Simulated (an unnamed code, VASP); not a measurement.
# Si3H2C3 (armchair SiC ribbon N=6 H edges): VASP beside the unnamed code

One calculation is typed for both programs; each brings its own data sets. How far apart do they land? The cell is taken from a series of runs on this material, whose earlier steps may have relaxed, scaled, displaced or heated it; both programs get it as it stands.

Program: the unnamed code. Level of theory: plane waves, with VASP 6.6.1 beside it; PBE. Results are calculated unless marked as measured.

### Step 1. Starting point

The cell holds 16 atoms: 6 Si, 6 C and 4 H. Cell: a = 17.210 Å, b = 7.000 Å, c = 5.393 Å, α = 90.0°, β = 90.0°, γ = 90.0°. Vacuum lies along a and b. The structure's axis is c.

### Step 2. VASP: single point, PBE, pair 1

With cell and atoms fixed, the geometry can't cause a difference; cores, projectors, grids and the points listed under the comparison can.

Lines of VASP's logs that name or quote its potential files are left out.

Input file INCAR:

```
SYSTEM = Si3H2C3
PREC = Accurate
ENCUT = 520
EDIFF = 1E-06
NELM = 120
ISMEAR = -1
SIGMA = 0.05
LREAL = .FALSE.
ALGO = Normal
GGA = PE
NBANDS = 42
LORBIT = 11
LWAVE = .FALSE.
LCHARG = .FALSE.
ISIF = 2
LASPH = .TRUE.
GGA_COMPAT = .FALSE.
EFERMI = MIDGAP
KPAR = 8
```

Input file POSCAR:

```
Si3H2C3
1.0
   17.2100000000      0.0000000000      0.0000000000
    0.0000000000      7.0000000000      0.0000000000
    0.0000000000      0.0000000000      5.3931796155
Si C H
6 6 4
Direct
    0.2785794030      0.5000000000      0.0077838930
    0.4557415960      0.5000000000      0.0005830180
    0.6355465360      0.5000000000      0.9999384230
    0.3644790020      0.5000000000      0.4999384230
    0.5442839420      0.5000000000      0.5005830180
    0.7214461350      0.5000000000      0.5077838930
    0.2759161850      0.5000000000      0.3311575690
    0.4544925490      0.5000000000      0.3327518150
    0.6340858650      0.5000000000      0.3325472920
    0.3659396730      0.5000000000      0.8325472920
    0.5455329890      0.5000000000      0.8327518150
    0.7241093530      0.5000000000      0.8311575690
    0.7965199700      0.5000000000      0.3695523460
    0.2200141670      0.5000000000      0.4264305230
    0.2035055680      0.5000000000      0.8695523460
    0.7800113710      0.5000000000      0.9264305230
```

Input file KPOINTS:

```
Automatic mesh
0
Gamma
1 1 15
0 0 0
```

Potentials, in the order of the species: Si, C and H (PBE family, release 64).

Launch:

```console
$ mpirun -np 16 vasp_std
```

Numbers of over 12 decimals in the logs are rounded to 6 here.

What it wrote:

```text
[banner, memory and clock lines left out]
running   16 mpi-ranks, on    1 nodes
 distrk:  each k-point on    2 cores,    8 groups
 distr:  one band on    1 cores,    2 groups

 POSCAR found type information on POSCAR SiC H
 POSCAR found :  3 types and      16 ions
|                                                                             |
|           W    W    AA    RRRRR   N    N  II  N    N   GGGG   !!!           |
|           W    W   A  A   R    R  NN   N  II  NN   N  G    G  !!!           |
|           W    W  A    A  R    R  N N  N  II  N N  N  G       !!!           |
|           W WW W  AAAAAA  RRRRR   N  N N  II  N  N N  G  GGG   !            |
|           WW  WW  A    A  R   R   N   NN  II  N   NN  G    G                |
|           W    W  A    A  R    R  N    N  II  N    N   GGGG   !!!           |
|                                                                             |
|     For optimal performance we recommend to set                             |
|       NCORE = 2 up to number-of-cores-per-socket                            |
|     NCORE specifies how many cores store one orbital (NPAR=cpu/NCORE).      |
|     This setting can greatly improve the performance of VASP for DFT.       |
|     The default, NCORE=1 might be grossly inefficient on modern             |
|     multi-core architectures or massively parallel machines. Do your        |
|     Unfortunately you need to use the default for GW and RPA                |
|     calculations (for HF NCORE is supported but not extensively tested      |
|     yet).                                                                   |
|                                                                             |

 LDA part: xc-table for (Slater+PW92), standard interpolation
 POSCAR, INCAR and KPOINTS ok, starting setup
 FFT: planning ... GRIDC
 FFT: planning ... GRID_SOFT
 FFT: planning ... GRID
 WAVECAR not read
 entering main loop
       N       E                     dE             d eps       ncg     rms          rms(c)
DAV:   1     0.316777541606E+03    0.31678E+03   -0.17645E+04   672   0.907E+02
DAV:   2    -0.478860033428E+02   -0.36466E+03   -0.34575E+03   984   0.188E+02
DAV:   3    -0.111857623096E+03   -0.63972E+02   -0.63235E+02   864   0.782E+01
DAV:   4    -0.115470139141E+03   -0.36125E+01   -0.35970E+01   880   0.221E+01
DAV:   5    -0.115590278481E+03   -0.12014E+00   -0.12002E+00   936   0.384E+00    0.244E+01
DAV:   6    -0.978770822750E+02    0.17713E+02   -0.53336E+01   814   0.242E+01    0.107E+01
DAV:   7    -0.973290499493E+02    0.54803E+00   -0.51646E+00   888   0.773E+00    0.517E+00
DAV:   8    -0.969265502236E+02    0.40250E+00   -0.52881E-01   952   0.253E+00    0.203E+00
DAV:   9    -0.967942990498E+02    0.13225E+00   -0.19729E-01   888   0.150E+00    0.460E-01
DAV:  10    -0.967960525117E+02   -0.17535E-02   -0.22509E-02   886   0.515E-01    0.289E-01
DAV:  11    -0.967997409972E+02   -0.36885E-02   -0.12084E-02   824   0.399E-01    0.113E-01
DAV:  12    -0.968006021341E+02   -0.86114E-03   -0.14579E-03   832   0.150E-01    0.758E-02
DAV:  13    -0.968024089967E+02   -0.18069E-02   -0.67982E-04   764   0.996E-02    0.451E-02
DAV:  14    -0.968038370190E+02   -0.14280E-02   -0.33893E-04   738   0.741E-02    0.246E-02
DAV:  15    -0.968045897496E+02   -0.75273E-03   -0.10324E-04   838   0.406E-02    0.167E-02
DAV:  16    -0.968057298387E+02   -0.11401E-02   -0.60977E-05   782   0.332E-02    0.757E-03
DAV:  17    -0.968060907303E+02   -0.36089E-03   -0.25286E-05   814   0.179E-02    0.730E-03
DAV:  18    -0.968062489014E+02   -0.15817E-03   -0.17488E-05   758   0.137E-02    0.318E-03
DAV:  19    -0.968062720215E+02   -0.23120E-04   -0.29881E-06   824   0.599E-03    0.135E-03
DAV:  20    -0.968062785007E+02   -0.64792E-05   -0.58930E-07   590   0.307E-03    0.763E-04
DAV:  21    -0.968062833123E+02   -0.48116E-05   -0.39715E-07   564   0.200E-03    0.324E-04
DAV:  22    -0.968062862129E+02   -0.29006E-05   -0.28787E-07   540   0.129E-03    0.167E-04
DAV:  23    -0.968062870022E+02   -0.78931E-06   -0.67634E-08   590   0.672E-04
   1 F= -.96806287E+02 E0= -.96806287E+02  d E =-.320703E-10
```

From OUTCAR (step 2):

```text
ion  position               nearest neighbor table
   1  0.279  0.500  0.008-  15 1.49   7 1.74  10 1.78   4 3.04   2 3.05   4 3.11
   2  0.456  0.500  0.001-  11 1.79   8 1.79  10 1.79   1 3.05   3 3.09   5 3.10   5 3.10   4 3.12
                             4 3.12
   3  0.636  0.500  1.000-  12 1.78  11 1.79   9 1.79   6 3.04   2 3.09   6 3.11   5 3.12   5 3.12

  LATTYP: Found a simple orthorhombic cell.
 ALAT       =     5.3931796155
 B/A-ratio  =     1.2979356333
 C/A-ratio  =     3.1910674643

 Subroutine GETGRP returns: Found  4 space group operations
 (whereof  2 operations were pure point group operations)

The static configuration has the point symmetry C_1h.
 The point group associated with its full space group is C_2v.

 Found      8 irreducible k-points:

   k-points           NKPTS =      8   k-points in BZ     NKDIM =      8   number of bands    NBANDS=     42

   dimension x,y,z NGX =   128 NGY =   54 NGZ =   40
   dimension x,y,z NGXF=   256 NGYF=  108 NGZF=   80

   ENCUT  =  520.0 eV  38.22 Ry    6.18 a.u.  32.00 13.02 10.03*2*pi/ulx,y,z

   NELECT =      52.0000    total number of electrons

 k-points in reciprocal lattice and weights: Automatic mesh
   0.00000000  0.00000000  0.00000000       0.067
   0.00000000  0.00000000  0.06666667       0.133
   0.00000000  0.00000000  0.13333333       0.133
   0.00000000  0.00000000  0.20000000       0.133
   0.00000000  0.00000000  0.26666667       0.133
   0.00000000  0.00000000  0.33333333       0.133
   0.00000000  0.00000000  0.40000000       0.133
   0.00000000  0.00000000  0.46666667       0.133

 average (electrostatic) potential at core
       1 -91.0151       2 -91.0413       3 -90.9335       4 -90.9335       5 -91.0413
       6 -91.0151       7 -55.3654       8 -55.4438       9 -55.4941      10 -55.4941
      11 -55.4438      12 -55.3654      13 -38.7342      14 -39.5440      15 -38.7342
      16 -39.5440

 E-fermi :  -1.1040

 k-point     1 :       0.0000    0.0000    0.0000
  band No.  band energies     occupation
    ...
     22      -3.9884      2.00000
     23      -3.7809      2.00000
     24      -2.7982      2.00000
     25      -2.5185      2.00000
     26      -2.2897      2.00000
     27       0.0816      0.00000
     28       0.1956      0.00000
     29       0.4278      0.00000
     30       0.7233      0.00000
     31       1.4700      0.00000
    ...

 k-point     2 :       0.0000    0.0000    0.0667
  band No.  band energies     occupation
    ...
     22      -4.0267      2.00000
     23      -3.7676      2.00000
     24      -2.8759      2.00000
     25      -2.5287      2.00000
     26      -2.3549      2.00000
     27       0.1418      0.00000
     28       0.2604      0.00000
     29       0.4449      0.00000
     30       0.7448      0.00000
     31       1.4743      0.00000
    ...

 k-point     3 :       0.0000    0.0000    0.1333
  band No.  band energies     occupation
    ...
     22      -4.1432      2.00000
     23      -3.7281      2.00000
     24      -3.0835      2.00000
     25      -2.5577      2.00000
     26      -2.5296      2.00000
     27       0.2916      0.00000
     28       0.3017      0.00000
     29       0.6387      0.00000
     30       0.8106      0.00000
     31       1.4854      0.00000
    ...

  Total       -0.1334077      1.1150838     -0.1202057      0.0000000      0.0000000      0.0000000
  in kB       -0.3289787      2.7497567     -0.2964229      0.0000000      0.0000000      0.0000000
  external PRESSURE =       0.7081184 kB  Pullay stress =       0.0000000 kB

  energy-cutoff  :      520.00
  volume of cell :      649.72
      direct lattice vectors                 reciprocal lattice vectors
    17.210000000  0.000000000  0.000000000     0.058105752  0.000000000  0.000000000
     0.000000000  7.000000000  0.000000000     0.000000000  0.142857143  0.000000000
     0.000000000  0.000000000  5.393179616     0.000000000  0.000000000  0.185419376

 POSITION                                       TOTAL-FORCE (eV/Angst)
 -----------------------------------------------------------------------------------
      4.79435      3.50000      0.04198        -0.009338      0.000000     -0.009623
      7.84331      3.50000      0.00314         0.004610      0.000000     -0.001539
     10.93776      3.50000      5.39285        -0.000625      0.000000     -0.004124
      6.27268      3.50000      2.69626         0.000625      0.000000     -0.004124
      9.36713      3.50000      2.69973        -0.004610      0.000000     -0.001539
     12.41609      3.50000      2.73857         0.009338      0.000000     -0.009623
      4.74852      3.50000      1.78599         0.020286      0.000000      0.001733
      7.82182      3.50000      1.79459         0.000143      0.000000      0.000480
     10.91262      3.50000      1.79349         0.000051      0.000000      0.001151
      6.29782      3.50000      4.49008        -0.000051      0.000000      0.001151
      9.38862      3.50000      4.49118        -0.000143      0.000000      0.000480
     12.46192      3.50000      4.48258        -0.020286      0.000000      0.001733
     13.70811      3.50000      1.99306        -0.013657      0.000000      0.008222
      3.78644      3.50000      2.29982        -0.020592      0.000000      0.003700
      3.50233      3.50000      4.68965         0.013657      0.000000      0.008222
     13.42400      3.50000      4.99641         0.020592      0.000000      0.003700
 -----------------------------------------------------------------------------------
    total drift:                               -0.000000     -0.000000      0.000271

  FREE ENERGIE OF THE ION-ELECTRON SYSTEM (eV)
  ---------------------------------------------------
  free  energy   TOTEN  =       -96.8062870022 eV

  energy  without entropy=      -96.8062870022  energy(sigma->0) =      -96.80628700

 total charge
# of ion       s       p       d       tot
------------------------------------------
    1        0.748   0.994   0.000   1.742
    2        0.737   0.977   0.000   1.713
    3        0.738   0.984   0.000   1.722
    4        0.738   0.984   0.000   1.722
    5        0.737   0.977   0.000   1.713
    6        0.748   0.994   0.000   1.742
    7        0.848   1.705   0.000   2.553
    8        0.846   1.683   0.000   2.529
    9        0.847   1.688   0.000   2.535
   10        0.847   1.688   0.000   2.535
   11        0.846   1.683   0.000   2.529
   12        0.848   1.705   0.000   2.553
   13        0.570   0.013   0.000   0.584
   14        0.621   0.049   0.000   0.669
   15        0.570   0.013   0.000   0.584
   16        0.621   0.049   0.000   0.669
--------------------------------------------------
tot         11.907  16.189   0.000  28.096

[... 3 further parts left out ...]
```

### Step 3. The unnamed code: single point, PBE, pair 1

The unnamed code runs on its default PAW (the set named soft_2) files.

The same cell, functional, mesh and smearing now go to the unnamed code.

Input file input.yaml:

```yaml
crystal:
  lattice:
    - [17.21, 0.0, 0.0]
    - [0.0, 7.0, 0.0]
    - [0.0, 0.0, 5.3931796155]
  atoms:
    - { symbol: Si, position: [0.278579403, 0.5, 0.007783893] }
    - { symbol: Si, position: [0.455741596, 0.5, 0.000583018] }
    - { symbol: Si, position: [0.635546536, 0.5, 0.999938423] }
    - { symbol: C, position: [0.275916185, 0.5, 0.331157569] }
    - { symbol: C, position: [0.454492549, 0.5, 0.332751815] }
    - { symbol: C, position: [0.634085865, 0.5, 0.332547292] }
    - { symbol: H, position: [0.79651997, 0.5, 0.369552346] }
    - { symbol: H, position: [0.220014167, 0.5, 0.426430523] }
    - { symbol: Si, position: [0.364479002, 0.5, 0.499938423] }
    - { symbol: Si, position: [0.544283942, 0.5, 0.500583018] }
    - { symbol: Si, position: [0.721446135, 0.5, 0.507783893] }
    - { symbol: C, position: [0.365939673, 0.5, 0.832547292] }
    - { symbol: C, position: [0.545532989, 0.5, 0.832751815] }
    - { symbol: C, position: [0.724109353, 0.5, 0.831157569] }
    - { symbol: H, position: [0.203505568, 0.5, 0.869552346] }
    - { symbol: H, position: [0.780011371, 0.5, 0.926430523] }
kpoints:
  mp_grid: { grid: [1, 1, 15] }
scf:
  occupations: { method: fermi_dirac, width: 0.05 }
hamiltonian:
  xc: pbe
output:
  transmission:
    e_range: [-1.26, 1.26]
    de: 0.035
    kmesh: [1, 1]
    reduced_basis: true
    leads: [[0, 0]]
basis:
  ecutwfc: "350 eV"
```

Launch:

```console
$ dft run input.yaml --threads 4 --pin off --max-ram 16384MiB --backend cpu --events-out ev --progress --plain --runs-dir out
```

What it wrote:

```text
Warning: basis.ecutwfc = 350 eV is below the records' recommended 420 eV, and the density's cutoff is lower with it unless basis.ecutrho_ratio is high enough to keep the records' density cutoff: compare with a run at a higher cutoff
Engine: dft, aarch64-unknown-linux-gnu
Pseudopotentials: kind: paw
Pseudopotential: Si, paw, valence charge 4, recommended cutoff 420 eV (normal), Si.paw
Pseudopotential: C, paw, valence charge 4, recommended cutoff 420 eV (normal), C.paw
Pseudopotential: H, paw, valence charge 1, recommended cutoff 420 eV (normal), H.paw
Functional definition: PBE
  parameter kappa = 0.804
  parameter beta = 0.066725
  exchange = pbe_x(kappa = kappa, mu = beta*pi^2/3)
  correlation = pbe_c(beta = beta)
Crystal: 16 atoms, lattice volume = 649.716 Å³
Basis set: ecut = 350 eV, 9673 PW (Γ)
Bands: 42, of which v1, the nominal top of the filled ones, is band 26 counted from 1 (25 counted from 0)
Symmetry: 4 space group operations
Space group: Pmc21 (ITA 26), of the structure as read, at distance tolerance 8.7e-5 Å
k-points: 8 of 15 (time reversal used)
Non-local potential: Si, projectors of the file, l = 0: 2, l = 1: 2, l = 2: 2
Non-local potential: C, projectors of the file, l = 0: 2, l = 1: 2, l = 2: 1
Non-local potential: H, projectors of the file, l = 0: 2, l = 1: 1
PAW form: soft (Blöchl's): semilocal exchange-correlation on the pseudo side does not see the compensation charge
PAW one-centre angular grid: Si, 110 points (default); XC on 64 Gauss nodes
PAW one-centre angular grid: C, 110 points (default); XC on 64 Gauss nodes
PAW one-centre angular grid: H, 110 points (default); XC on 64 Gauss nodes
Initial density: superposition of atomic densities (neutral atoms: chi_scale 0, normalization atom), corrected by the library's trained network
Initial wavefunctions: pseudopotential atomic-orbital guess
Functional: x = pbe(κ = 0.804, μ = 0.219515), c = pbe(β = 0.066725)
SCF iter   1: F=—  HF=-5379.115564 eV  |F-HF|=—  |Δ(HF+E_count)|=         —  Δρ=2.14e-3  dr2=3.70e-2  ethr=1.77e-3  ⟨swp⟩=9.4  Hψ=2115  notcnv=0  defer=14
preconditioner: auto → Resta (q_TF=auto, 1.791 Å⁻¹)  ε∞=2.1  [insulator: Δε(μ)=2.392 eV  Ē_g=10.125 eV  σ=0.050 eV  W_gap=1.00  n_scr=60 (ndim 8)  ℏωp=10.5 eV  f_vac=0.571  D(μ)=0.00/eV (n_scr^D=0)  ε∞_Penn≈2.1  vacuum switching on, ρ_ref=7.4e-3 e/Å³]
SCF iter   2: F=—  HF=-5379.125798 eV  |F-HF|=—  |Δ(HF+E_count)|=   1.02e-2  Δρ=1.08e-3  dr2=8.40e-3  ethr=7.11e-5  ⟨swp⟩=2.9  Hψ=627  notcnv=0  defer=69
SCF iter   3: F=—  HF=-5379.131597 eV  |F-HF|=—  |Δ(HF+E_count)|=   5.80e-3  Δρ=5.42e-4  dr2=3.00e-3  ethr=1.62e-5  ⟨swp⟩=2.1  Hψ=516  notcnv=0  defer=69
SCF iter   4: F=—  HF=-5379.131847 eV  |F-HF|=—  |Δ(HF+E_count)|=   2.50e-4  Δρ=1.33e-4  dr2=2.49e-4  ethr=5.76e-6  ⟨swp⟩=2.1  Hψ=514  notcnv=0  defer=69
SCF iter   5: F=—  HF=-5379.131827 eV  |F-HF|=—  |Δ(HF+E_count)|=   1.92e-5  Δρ=5.26e-5  dr2=1.76e-5  ethr=4.79e-7  ⟨swp⟩=2.0  Hψ=375  notcnv=0  defer=69
SCF iter   6: F=—  HF=-5379.131916 eV  |F-HF|=—  |Δ(HF+E_count)|=   8.91e-5  Δρ=1.91e-5  dr2=2.89e-6  ethr=3.39e-8  ⟨swp⟩=2.0  Hψ=512  notcnv=0  defer=70
SCF iter   7: F=—  HF=-5379.131919 eV  |F-HF|=—  |Δ(HF+E_count)|=   2.27e-6  Δρ=5.76e-6  dr2=2.47e-7  ethr=5.56e-9  ⟨swp⟩=2.0  Hψ=472  notcnv=0  defer=70
SCF iter   8: F=-5379.131919 eV  HF=-5379.131919 eV  |F-HF|=9.72e-9  |Δ(HF+E_count)|=   1.19e-7  Δρ=1.54e-6  dr2=1.25e-8  ethr=1.92e-10  ⟨swp⟩=14.8  Hψ=1777  notcnv=0
SCF 1 converged in 8 iterations: F = -5379.131919 eV  dr2 = 1.25e-8
  greatest PAW one-centre occupation: 0.653 electrons in one spin orbital (limit 2), on the C atom at site 13 (counted from 0), in its partial waves of l = 0
transmission: 7 of 42 steps passed
transmission: 14 of 42 steps passed
[...]
transmission: 42 of 42 steps passed
Second SCF, for the conductance: iteration 1, dr2 3.934e-8 eV
Second SCF, for the conductance: iteration 2, dr2 1.941e-8 eV
Second SCF, for the conductance: iteration 3, dr2 3.432e-9 eV
transmission: 7 of 42 steps passed
transmission: 14 of 42 steps passed
[...]
transmission: 42 of 42 steps passed
SCF converged after 8 iterations
Free energy (F): -5379.131919 eV
Harris-Foulkes:  -5379.131919 eV  (|F-HF|=9.72e-9)
Internal energy: -5379.131919 eV  (E = F + TS)
E sigma→0 (E₀):  -5379.131919 eV
Fermi energy:    -0.830093 eV
--- Per-component energies (eV) ---
  E_band       = -394.565853
  E_kinetic    = 841.005540
  E_local      = -6533.847259  (includes V_loc(G=0)·N_el)
  E_nonlocal   = 321.910612
  E_hartree    = 2857.792540
  E_xc         = -654.642490
  E_vxc        = -682.183379  (∫ρ·V_xc dr)
  E_paw        = -3674.044796  (= ΣΔE_a)
  E_vpaw       = -57.028228  (= ΣTr[D̂ρ^β])
  E_aug_tail   = -0.007580  (compensation charges beyond the density's cutoff)
  E_ewald      = 1462.701513
  E_smearing   = -0.000000  (= −TS)
  E_closure    = -0.000000  (closes the sum)
  Σ components = -5379.131919   (vs F -5379.131919, Δ=0.00e0)
--- Band table (eV; the first three rows and the last of 8) ---
  k-point 0: bands = [... 22 lower, -3.5030, -2.5208, -2.2409, -2.0125, 0.3668, 0.4800, 0.7128, 0.9988, ... 12 higher]
  k-point 1: bands = [... 22 lower, -3.4897, -2.5980, -2.2510, -2.0775, 0.4269, 0.5446, 0.7300, 1.0204, ... 12 higher]
  k-point 2: bands = [... 22 lower, -3.4503, -2.8057, -2.2800, -2.2520, 0.5760, 0.5864, 0.9232, 1.0862, ... 12 higher]
  k-point 7: bands = [... 22 lower, -3.8647, -3.6332, -2.8864, -2.7513, 0.6730, 0.8171, 1.9434, 2.0266, ... 12 higher]
--- Transmission ---
  basis      : 885 plane waves across, 7 finite elements along
  points     : 1, standing for a mesh of 1 x 1
  filling    : by a second SCF (3 iterations) under fermi_dirac of width 0.025852 eV on a mesh of 1 x 1 x 21, whose Fermi level is -0.823724 eV
  energies   : 73 from -1.260000 to 1.260000 eV about the Fermi level, 0.035000 eV apart; the leads are filled to 0.000000 eV, and channels, transmission and decay are at 0.000000 eV
  crystal 0  : C6H4Si6, at the sites [0, 0], period 5.3932 Å: whole cells are its period
    offset         : up to 0.0000 Å between an atom of the period and one for which it stands
    filled         : 3.4 meV over the level at which it is neutral
    channels       : 0.000000e0 a spin
    conductance    : none, the energies end too early or step too widely for 300 K: set another output.transmission.e_range or a lower de, or, where they end at an eighth of basis.ecutwfc, a higher one
    slowest decay  : 0.2165 /Å at (0.0000, 0.0000)
```

Run time: 4.7 min. Hardware: 4 threads of Arm Neoverse V2, shared host; peak memory 1.8 GiB.

Reading the cycles: dr2 is the Hartree energy of the density residual (eV), the measure of convergence; HF is the Harris–Foulkes estimate of the energy, which meets the free energy F at convergence.

### Step 4. Side by side

Known differences besides the potentials themselves: the cutoff is 350 eV in the unnamed code and 520 eV in VASP; the unnamed code's log warns that its cutoff lies below the recommended one. Total energies have different zeros and are not compared.

The two programs side by side:

```
              quantity  unnamed  VASP  difference
gap on the k mesh (eV)   2.379  2.371      +0.008
```

A gap on the mesh is an upper bound, since the band edges may lie between its points.

(Part 1 of 2 ends here.)

[Lines on the potential files, build, host, timing and source positions are cut from VASP's logs without a mark.]

[Logs are printed without paths, hosts, clocks, repeated set-up lines and the standing remarks that a program may print on its own settings, such as how far it seeks lower states.]

[Hosts, paths, dates, database ids (printed as entryN), source tags and the programs' standing remarks are cut or masked in the printed files.]

[VASP runs that did not converge can be left out without a line of their own.]
